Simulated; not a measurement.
# PaAs (rocksalt): the equilibrium volume, part 2 of 4

Aim: the volume at which the pressure of PaAs (rocksalt) vanishes. The cell was built by placing the elements on the sites of a structure type; the runs don't test whether it is the stable form.

DFT PBE+U (U_eff = 3 eV on Pa 5f), scalar-relativistic, plane waves, PAW. Earlier steps stand in the parts before.

**3. The same volume on a finer mesh**

input.yaml reads:

```yaml
crystal:
  lattice:
    - [0.0, 3.069730106, 3.069730106]
    - [3.069730106, 0.0, 3.069730106]
    - [3.069730106, 3.069730106, 0.0]
  atoms:
    - { symbol: Pa, position: [0.5, 0.5, 0.5], spin: 2.0 }
    - { symbol: As, position: [0.0, 0.0, 0.0] }
basis:
  ecutwfc: 420
  ecutrho_ratio: 4
kpoints:
  mp_grid: { grid: [8, 8, 8] }
hamiltonian:
  xc: pbe
  hubbard: { sites: [{ species: Pa, l: f, u_eff: 3.0 }] }
scf:
  occupations: { method: gaussian, width: 0.05 }
  lower_state_search: "off"
output:
  forces: true
  stress: true
  eigenvalues: true
  populations: true
  hubbard: { sites: [{ species: Pa, l: f }] }
magnetization:
  spin_polarized: true
checkpoint:
  read: start.run
  write: ck
  compress: false
  write_wavefunctions: false
  write_every: 100000
```

start.run holds the state that an earlier run reached from these same starting moments.

The program printed:

```text
checkpoint.read: the saved state is not known to keep all of this run's symmetry; the run is made under 4 of its 48 symmetry operations, on 150 k-points of its mesh in the place of 29
Warning: RAYON_NUM_THREADS=2 ignored (pool sized by the plan → 2); use --threads N
Pa: projections on atomic orbitals take those of the free atom [Xe 4f14 5d10] 5f2 6s2 6p6 6d1 7s2, of charge +0.00 (hamiltonian.pseudopotentials.projection_atoms); the dataset's partial waves leave at most 6.5e-5 of an orbital's norm unspanned inside its sphere
As: projections on atomic orbitals take those of the free atom [Ar] 3d10 4s2 4p3, of charge +0.00 (hamiltonian.pseudopotentials.projection_atoms); the dataset's partial waves leave at most 1.7e-6 of an orbital's norm unspanned inside its sphere
band count auto-derived: 24 (N_el = 28.0; filled up to band 14; 19 by the electrons, moments and atoms)
Engine: dft, x86_64-unknown-linux-gnu
Pseudopotentials: kind: paw
Pseudopotential: Pa, paw, valence charge 13, recommended cutoff 420 eV (normal), Pa.paw
Pseudopotential: As, paw, valence charge 15, recommended cutoff 420 eV (normal), As.paw
Functional definition: PBE
  parameter kappa = 0.804
  parameter beta = 0.06672455060314922
  exchange = pbe_x(kappa = kappa, mu = beta*pi^2/3)
  correlation = pbe_c(beta = beta)
Crystal: 2 atoms, lattice volume = 57.854 Å³
Basis set: ecut = 420 eV, 1139 PW (Γ), exchange–correlation on 60×60×60 points (8 copies of the dense FFT grid, shifted against one another)
Bands: 24, of which v1, the nominal top of the filled ones, is band 14 counted from 1 (13 counted from 0)
Symmetry: 4 space group operations
k-points: 150 of 512
Non-local potential: Pa, projectors of the file, l = 0: 3, l = 1: 2, l = 2: 2, l = 3: 3
Non-local potential: As, projectors of the file, l = 0: 2, l = 1: 2, l = 2: 3, l = 3: 1
PAW form: soft (Blöchl's): semilocal exchange-correlation on the pseudo side does not see the compensation charge
PAW one-centre angular grid: Pa, 590 points (default); XC on 64 Gauss nodes
PAW one-centre angular grid: As, 590 points (default); XC on 64 Gauss nodes
Initial density: read from a saved state, or passed on in memory by an earlier SCF of this step, an earlier step, the calling program or the single point that the run made first
Stability of the state it starts from, as read at its close in the collinear treatment: could not be told (lowest Ritz value 0.0091 of the free energy's curvature over one without interaction, by its minimisation under the symmetry group of the SCF that read it); nothing settles its magnetic order
Starting moments: Σ|m| = 2 μB on 1 of 2 sites; this step starts from the density that it was given
Initial wavefunctions: pseudopotential atomic-orbital guess
Functional: x = pbe(κ = 0.804, μ = 0.2195149727645171), c = pbe(β = 0.06672455060314922)
iter 1 solved again at ethr=5.02e-6 eV; its pass at ethr=3.10e-3 eV (dr2=1.40e-3 eV) is discarded
SCF iter   1: F=—  HF=-18504.373271 eV  |F-HF|=—  |Δ(HF+E_count)|=         —  Δρ=2.45e-3 (↑2.45e-3 ↓1.68e-3)  dr2=1.39e-3  dr2_m=2.14e-3  M=1.187 μB ∫|m|=1.239 μB  β_m=0.30  ethr=5.02e-6  ⟨swp⟩=2.0  Hψ=42440  notcnv=0
preconditioner: auto → Kerker (q_TF=auto, 2.417 Å⁻¹)  [metal: Δε(μ)=0.006 eV  Ē_g=6.097 eV  σ=0.050 eV  W_gap=0.06  n_scr=14 (ndim 8)  ℏωp=15.4 eV  f_vac=0.000  D(μ)=1.89/eV (n_scr^D=14)]
spin=Collinear: Kerker preconditioning applied to the charge; magnetization (m = ρ↑ − ρ↓) channel mixes plain (no charge-response kernel on spin).
SCF iter   2: F=—  HF=-18504.374536 eV  |F-HF|=—  |Δ(HF+E_count)|=   1.26e-3  Δρ=1.90e-3 (↑1.90e-3 ↓1.39e-3)  dr2=7.77e-4  dr2_m=1.36e-3  M=1.204 μB ∫|m|=1.256 μB  β_m=0.62  ethr=4.98e-6  ⟨swp⟩=1.1  Hψ=7277  notcnv=0
SCF iter   3: F=—  HF=-18504.377286 eV  |F-HF|=—  |Δ(HF+E_count)|=   2.75e-3  Δρ=2.81e-4 (↑2.81e-4 ↓2.55e-4)  dr2=4.26e-5  dr2_m=2.81e-5  M=1.252 μB ∫|m|=1.308 μB  β_m=0.82  ethr=2.77e-6  ⟨swp⟩=2.0  Hψ=11517  notcnv=0
SCF iter   4: F=—  HF=-18504.377461 eV  |F-HF|=—  |Δ(HF+E_count)|=   1.75e-4  Δρ=1.79e-4 (↑1.79e-4 ↓9.37e-5)  dr2=1.16e-5  dr2_m=6.81e-6  M=1.256 μB ∫|m|=1.315 μB  β_m=0.91  ethr=1.52e-7  ⟨swp⟩=2.5  Hψ=11569  notcnv=0
SCF iter   5: F=—  HF=-18504.377543 eV  |F-HF|=—  |Δ(HF+E_count)|=   8.29e-5  Δρ=1.31e-4 (↑1.31e-4 ↓2.64e-5)  dr2=5.63e-6  dr2_m=2.69e-6  M=1.257 μB ∫|m|=1.318 μB  β_m=0.96  ethr=4.14e-8  ⟨swp⟩=2.0  Hψ=11428  notcnv=0
SCF iter   6: F=—  HF=-18504.377587 eV  |F-HF|=—  |Δ(HF+E_count)|=   4.39e-5  Δρ=1.03e-4 (↑1.03e-4 ↓3.21e-5)  dr2=3.49e-6  dr2_m=1.86e-6  M=1.257 μB ∫|m|=1.319 μB  β_m=0.75  ethr=2.01e-8  ⟨swp⟩=2.0  Hψ=11414  notcnv=0
SCF iter   7: F=—  HF=-18504.377642 eV  |F-HF|=—  |Δ(HF+E_count)|=   5.47e-5  Δρ=4.71e-5 (↑4.71e-5 ↓2.12e-5)  dr2=1.09e-6  dr2_m=3.97e-7  M=1.257 μB ∫|m|=1.318 μB  β_m=0.99  ethr=1.25e-8  ⟨swp⟩=2.2  Hψ=11483  notcnv=0
SCF iter   8: F=—  HF=-18504.377657 eV  |F-HF|=—  |Δ(HF+E_count)|=   1.49e-5  Δρ=1.85e-5 (↑1.85e-5 ↓1.12e-5)  dr2=2.78e-7  dr2_m=5.93e-8  M=1.257 μB ∫|m|=1.318 μB  β_m=0.99  ethr=3.88e-9  ⟨swp⟩=2.5  Hψ=11870  notcnv=0
SCF iter   9: F=—  HF=-18504.377658 eV  |F-HF|=—  |Δ(HF+E_count)|=   1.50e-6  Δρ=1.56e-5 (↑1.56e-5 ↓4.24e-6)  dr2=6.97e-8  dr2_m=3.42e-8  M=1.257 μB ∫|m|=1.318 μB  β_m=1.00  ethr=3.57e-10  ⟨swp⟩=5.8  Hψ=30289  notcnv=0
SCF iter  10: F=—  HF=-18504.377660 eV  |F-HF|=—  |Δ(HF+E_count)|=   1.17e-6  Δρ=1.43e-5 (↑1.43e-5 ↓1.15e-6)  dr2=3.04e-8  dr2_m=2.74e-8  M=1.257 μB ∫|m|=1.319 μB  β_m=1.00  ethr=2.49e-10  ⟨swp⟩=5.0  Hψ=28682  notcnv=0
SCF iter  11: F=—  HF=-18504.377661 eV  |F-HF|=—  |Δ(HF+E_count)|=   1.24e-6  Δρ=1.39e-5 (↑1.39e-5 ↓8.22e-7)  dr2=2.58e-8  dr2_m=2.63e-8  M=1.257 μB ∫|m|=1.319 μB  β_m=0.29  ethr=1.09e-10  ⟨swp⟩=4.3  Hψ=22906  notcnv=0
SCF iter  12: F=—  HF=-18504.377662 eV  |F-HF|=—  |Δ(HF+E_count)|=   1.60e-6  Δρ=1.37e-5 (↑1.37e-5 ↓1.02e-6)  dr2=2.39e-8  dr2_m=2.57e-8  M=1.257 μB ∫|m|=1.319 μB  β_m=0.06  ethr=9.22e-11  ⟨swp⟩=4.9  Hψ=26278  notcnv=0
SCF iter  13: F=—  HF=-18504.377664 eV  |F-HF|=—  |Δ(HF+E_count)|=   1.80e-6  Δρ=1.34e-5 (↑1.34e-5 ↓9.66e-7)  dr2=2.29e-8  dr2_m=2.50e-8  M=1.257 μB ∫|m|=1.319 μB  β_m=0.14  ethr=8.52e-11  ⟨swp⟩=4.7  Hψ=25531  notcnv=0
SCF iter  14: F=—  HF=-18504.377672 eV  |F-HF|=—  |Δ(HF+E_count)|=   8.11e-6  Δρ=1.25e-5 (↑1.25e-5 ↓9.36e-7)  dr2=2.04e-8  dr2_m=2.18e-8  M=1.257 μB ∫|m|=1.319 μB  β_m=0.29  ethr=8.19e-11  ⟨swp⟩=6.8  Hψ=31223  notcnv=0
SCF iter  15: F=—  HF=-18504.377684 eV  |F-HF|=—  |Δ(HF+E_count)|=   1.20e-5  Δρ=1.19e-5 (↑1.19e-5 ↓8.46e-7)  dr2=2.18e-8  dr2_m=1.99e-8  M=1.257 μB ∫|m|=1.319 μB  β_m=1.00  ethr=7.30e-11  ⟨swp⟩=7.0  Hψ=34147  notcnv=0
SCF iter  16: F=—  HF=-18504.377700 eV  |F-HF|=—  |Δ(HF+E_count)|=   1.61e-5  Δρ=2.29e-5 (↑2.29e-5 ↓1.18e-6)  dr2=1.21e-7  dr2_m=7.36e-8  M=1.258 μB ∫|m|=1.319 μB  β_m=0.15  ethr=7.30e-11  ⟨swp⟩=7.2  Hψ=34892  notcnv=0  recentre
SCF iter  17: F=—  HF=-18504.377694 eV  |F-HF|=—  |Δ(HF+E_count)|=   6.24e-6  Δρ=1.97e-5 (↑1.97e-5 ↓2.96e-6)  dr2=1.04e-7  dr2_m=5.15e-8  M=1.258 μB ∫|m|=1.319 μB  β_m=0.18  ethr=7.30e-11  ⟨swp⟩=3.0  Hψ=14768  notcnv=0
SCF iter  18: F=—  HF=-18504.377701 eV  |F-HF|=—  |Δ(HF+E_count)|=   7.14e-6  Δρ=3.20e-5 (↑3.20e-5 ↓5.29e-6)  dr2=2.28e-7  dr2_m=1.55e-7  M=1.258 μB ∫|m|=1.319 μB  β_m=0.10  ethr=7.30e-11  ⟨swp⟩=7.1  Hψ=35721  notcnv=0  recentre
SCF iter  19: F=—  HF=-18504.377701 eV  |F-HF|=—  |Δ(HF+E_count)|=   7.49e-7  Δρ=2.67e-5 (↑2.67e-5 ↓4.69e-6)  dr2=2.21e-7  dr2_m=1.04e-7  M=1.258 μB ∫|m|=1.319 μB  β_m=0.36  ethr=7.30e-11  ⟨swp⟩=3.5  Hψ=14329  notcnv=0
SCF iter  20: F=—  HF=-18504.377714 eV  |F-HF|=—  |Δ(HF+E_count)|=   1.40e-5  Δρ=3.14e-5 (↑3.14e-5 ↓5.09e-6)  dr2=2.15e-7  dr2_m=1.42e-7  M=1.258 μB ∫|m|=1.319 μB  β_m=0.82  ethr=7.30e-11  ⟨swp⟩=4.1  Hψ=17239  notcnv=0
SCF iter  21: F=—  HF=-18504.377719 eV  |F-HF|=—  |Δ(HF+E_count)|=   4.66e-6  Δρ=1.22e-5 (↑1.22e-5 ↓5.38e-6)  dr2=5.10e-8  dr2_m=2.18e-8  M=1.258 μB ∫|m|=1.319 μB  β_m=0.91  ethr=7.30e-11  ⟨swp⟩=3.1  Hψ=35748  notcnv=0
SCF iter  22: F=—  HF=-18504.377719 eV  |F-HF|=—  |Δ(HF+E_count)|=   5.71e-7  Δρ=3.11e-5 (↑3.11e-5 ↓1.83e-6)  dr2=1.83e-7  dr2_m=1.27e-7  M=1.258 μB ∫|m|=1.319 μB  β_m=0.95  ethr=7.30e-11  ⟨swp⟩=7.1  Hψ=36621  notcnv=0  recentre
SCF iter  23: F=—  HF=-18504.377720 eV  |F-HF|=—  |Δ(HF+E_count)|=   1.72e-6  Δρ=1.27e-5 (↑1.27e-5 ↓1.71e-6)  dr2=5.61e-8  dr2_m=2.28e-8  M=1.258 μB ∫|m|=1.319 μB  β_m=0.88  ethr=7.30e-11  ⟨swp⟩=2.6  Hψ=29606  notcnv=0
SCF iter  24: F=—  HF=-18504.377718 eV  |F-HF|=—  |Δ(HF+E_count)|=   2.42e-6  Δρ=3.65e-5 (↑3.65e-5 ↓6.10e-7)  dr2=2.58e-7  dr2_m=1.75e-7  M=1.258 μB ∫|m|=1.319 μB  β_m=0.99  ethr=7.30e-11  ⟨swp⟩=7.1  Hψ=34595  notcnv=0  recentre
iter 25 did not close the SCF: its close was put off for a magnetic moment that had not settled (scf_convergence_deferred on its scf_iter line)
SCF iter  25: F=-18504.377721 eV  HF=-18504.377721 eV  |F-HF|=6.09e-8  |Δ(HF+E_count)|=   3.08e-6  Δρ=5.93e-6 (↑5.93e-6 ↓1.05e-6)  dr2=1.06e-8  dr2_m=4.43e-9  M=1.258 μB ∫|m|=1.319 μB  β_m=0.99  ethr=7.30e-11  ⟨swp⟩=2.1  Hψ=26646  notcnv=0
SCF iter  26: F=-18504.377721 eV  HF=-18504.377721 eV  |F-HF|=4.69e-10  |Δ(HF+E_count)|=   1.19e-7  Δρ=1.09e-6 (↑1.09e-6 ↓4.87e-7)  dr2=1.23e-9  dr2_m=1.36e-10  M=1.258 μB ∫|m|=1.319 μB  ethr=3.78e-11  ⟨swp⟩=2.0  Hψ=22925  notcnv=0
SCF 1 converged in 26 iterations: F = -18504.377721 eV  dr2 = 1.23e-9
SCF converged after 26 iterations
Magnetization: 1.2579 μB (14.6289 up, 13.3711 down)
Absolute magnetization: 1.3064 μB (∫|ρ↑−ρ↓|, with the PAW one-centre terms)
Spin contamination: 0.0058 ħ² per cell (⟨S²⟩ above its minimum at these occupations)
Per-site moments (μB) at R_I (Å): [(1.0662040746507444, 1.2662636687250002), (-0.019175230042684458, 1.2662636687250002)]
Free energy (F): -18504.377721 eV
Harris-Foulkes:  -18504.377721 eV  (|F-HF|=4.69e-10)
Internal energy: -18504.376458 eV  (E = F + TS)
E sigma→0 (E₀):  -18504.377089 eV
Entropy (-TS):   -0.001263 eV (-0.632 meV/atom)
Fermi energy:    12.760722 eV
--- Per-component energies (eV) ---
  E_band       = -242.078191
  E_kinetic    = 344.039038
  E_local      = -2310.012150  (includes V_loc(G=0)·N_el)
  E_nonlocal   = -476.742170
  E_hartree    = 1163.485758
  E_xc         = -310.678106
  E_vxc        = -252.720798  (∫ρ·V_xc dr)
  E_hubbard    = 0.741051  (on-site DFT+U / exact-exchange correction)
  E_vhub       = -0.757641  (the Hubbard potential's part of the band-sum identity)
  E_paw        = -14298.381933  (= ΣΔE_a)
  E_vpaw       = 127.143962  (= ΣTr[D̂ρ^β])
  E_aug_tail   = 0.000013  (compensation charges beyond the density's cutoff)
  E_ewald      = -2616.827958
  E_smearing   = -0.001263  (= −TS)
  E_closure    = 0.000000  (closes the sum)
  Σ components = -18504.377721   (vs F -18504.377721, Δ=0.00e0)
--- Forces (eV/Å), atoms counted from 1 ---
  atom   1  Pa     0.00000000     0.00000000     0.00000000
  atom   2  As     0.00000000     0.00000000     0.00000000
  max |Σ_I F_I| component: 0.00e0 eV/Å
--- Stress (GPa, compression-positive) ---
       -7.812165      -0.143263      -0.143263
       -0.143253      -7.929616      -0.340797
       -0.143253      -0.340797      -7.929616
  P = ⅓ Tr σ = -7.8905 GPa (-78.905 kbar)
--- Band table (eV; the first three rows and the last of 300) ---
  k-point 0 ↑: bands = ["-30.5479", "-22.6310", "-22.6305", "-22.6171", "-22.6161", "-22.6157", "-6.8171", "-6.8110", "-6.8017", "1.1673", "10.3057", "11.1583", "11.2005", "11.4571", "12.5158", "12.5200", "12.5470", "13.4881", "13.5071", "13.8875", "14.0006", "14.1146", "14.2557", "15.0424"]
  k-point 1 ↑: bands = ["-30.5460", "-22.6311", "-22.6306", "-22.6170", "-22.6161", "-22.6157", "-6.8869", "-6.8174", "-6.8063", "1.3646", "10.0857", "10.5395", "10.7359", "11.0425", "12.5861", "12.7248", "12.7723", "13.6051", "13.6840", "13.9506", "14.1428", "14.2962", "14.4013", "15.6259"]
  k-point 2 ↑: bands = ["-30.5415", "-22.6312", "-22.6307", "-22.6169", "-22.6160", "-22.6155", "-7.0518", "-6.8282", "-6.8171", "1.8657", "8.9609", "9.9900", "10.0477", "10.7190", "12.7441", "13.1709", "13.2478", "13.6914", "13.8634", "14.0156", "14.3386", "14.4443", "14.7481", "17.0613"]
  k-point 149 ↓: bands = ["-29.9410", "-22.6359", "-22.6353", "-22.6210", "-22.6196", "-22.6190", "-6.7810", "-6.3473", "-6.3290", "2.7178", "7.6649", "9.4266", "9.4760", "13.7466", "14.0442", "14.2879", "14.3310", "14.3758", "14.6247", "14.9107", "15.5466", "15.6134", "15.7595", "16.8525"]
Occupation matrices written to <dir>
--- Löwdin populations: 2 sites ---
  site symbol       q [e]    m [muB]
     0     Pa     12.8003     1.2989
     1     As     15.1573    -0.0457
  spilling = 0.001515 (of n_electrons = 28.000000)
--- Occupation matrices: 1 shell (run DFT+U table (all-electron-ortho-atomic); ε = 3.58e-3) ---
  Pa0 f_5F: site group Oh (m-3m)
  Pa0 f_5F up     Tr n = 1.2967  λ = 0.029 0.032 0.034 0.066 0.071 0.078 0.987  [3× z(x2-y2) 0.24 (T2u 0.80) T2u(0.80) | x(x2-3y2) 0.45 (T1u 0.90) T1u(0.90) | z3 0.48 (T1u 0.95) T1u(0.95) | z3 0.41 (T1u 0.99) T1u(0.99) | xyz 0.48 (A2u 0.48) A2u(0.48)]
  Pa0 f_5F dn     Tr n = 0.1964  λ = 0.009 0.019 0.021 0.021 0.041 0.042 0.043  [xyz 0.96 (A2u 0.96) A2u(0.96) | 3× z(x2-y2) 0.33 (T2u 0.99) T2u(0.99) | 3× z3 0.33 (T1u 1.00) T1u(1.00)]
  Tr n, λ and their labels are of the run-group-symmetrised matrices; stabiliser: 4 of 96 elements of G0×{1,Θ} (closed), max defect 7.8e-16 at τ = 7.6e-4
```

Wall time 1.9 min (2 threads of an x86-64 CPU, shared host); peak memory 0.77 GiB.

Result: volume 28.927 Å³/atom, pressure -7.89 GPa, a metal on this mesh, moments in the atoms' spheres Pa 1.07 μB.

[end of part 2 of 4]
